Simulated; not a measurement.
A 5-atom cell of InSbTe3 built on the tetradymite structure (relaxed group R3m), relaxed with r2SCAN+rVV10. Sb has 6 Te at 2.98–3.19 Å; In has 6 Te at 2.89–3.11 Å; Te has 3 In at 2.89 Å; Te has 3 Sb at 2.98 Å; Te has 3 In at 3.11 Å and 3 Sb at 3.19 Å.

Space group R3m:H (No. 160). a = 4.283 Å, b = 4.283 Å, c = 30.257 Å, α = 90.00°, β = 90.00°, γ = 120.00°
```
atom  site  symmetry       x       y       z
  Sb    3a        3m  0.3333  0.6667  0.0636
  In    3a        3m  0.3333  0.6667  0.2682
  Te    3a        3m  0.0000  0.0000  0.2187
  Te    3a        3m  0.6667  0.3333  0.1189
  Te    3a        3m  0.6667  0.3333  0.3306
```

The questions ask for values computed with a PAW code on this geometry. No magnetic order and no zero-point or thermal motion; the cell was built from a prototype and may be hypothetical.

Given (8×8×8 mesh): The r2SCAN gap is indirect, 0.13 eV (k = (0.411, 0.484, 0.484) to k = (-0.096, 0.328, 0.328)), below the direct gap of 0.74 eV at T.

(1) What does PBE+SOC give for the gap (8×8×8 mesh)?

(2) Estimate the gap with HSE06 on 4×4×4.

(3) What do these levels agree on?

Results:

(1) With PBE+SOC the bands overlap by 0.14 eV (counted from 1, band 76 peaks at k = (0.411, 0.484, 0.484) and band 77 bottoms out at k = (-0.096, 0.328, 0.328)): no gap.

(2) With HSE06 the valence top lies at k = (0.411, 0.484, 0.484) and the conduction bottom at k = (-0.096, 0.328, 0.328), 0.29 eV higher; the smallest vertical gap, at T, is 0.85 eV. The gap differs by +0.16 eV from r2SCAN's.

(3) The levels disagree on the kind of gap: indirect with r2SCAN, HSE06; no gap with PBE+SOC.

Only the levels marked +SOC include spin-orbit coupling.

Where bands overlap the cell is a metal at that level, and these k meshes limit energies, forces and stress. Overlaps of a few tenths of an eV in semilocal functionals can be an artefact that a hybrid or GW lifts.

Where an edge lies off the special points, it is a point of the mesh or the k point where a search put PBE's edge or least direct gap, reused for the other functionals, whose own edges may lie a little apart.

Coordinates of k points refer to the reciprocal vectors of the primitive cell of the runs.

PBE's own run along the path (0.08 eV) came before the search for the edges and missed one, so it isn't listed.

Timing: 6 timed runs behind this (inputs of 5 atoms) took 28 s to 2.9 min of wall time each (median 56 s), on 2 threads of AMD EPYC 7R13 (Zen 3), plus one NVIDIA H100 GPU for 2 of the runs. For example: PBE band structure, 28 s on 2 threads; r2SCAN single point, 32 s on 2 threads; HSE06 single point, 2 min on one NVIDIA H100 GPU, with 2 threads; r2SCAN+rVV10 relaxation, 2.9 min on 2 threads. Launch command of the longest: `dft run input.yaml --threads 2 --pin off --max-ram 20275MiB --backend cpu --events-out ev --progress --plain --runs-dir out`. Each time covers all that its run computed. The hosts were shared with other jobs. The program was a development build.
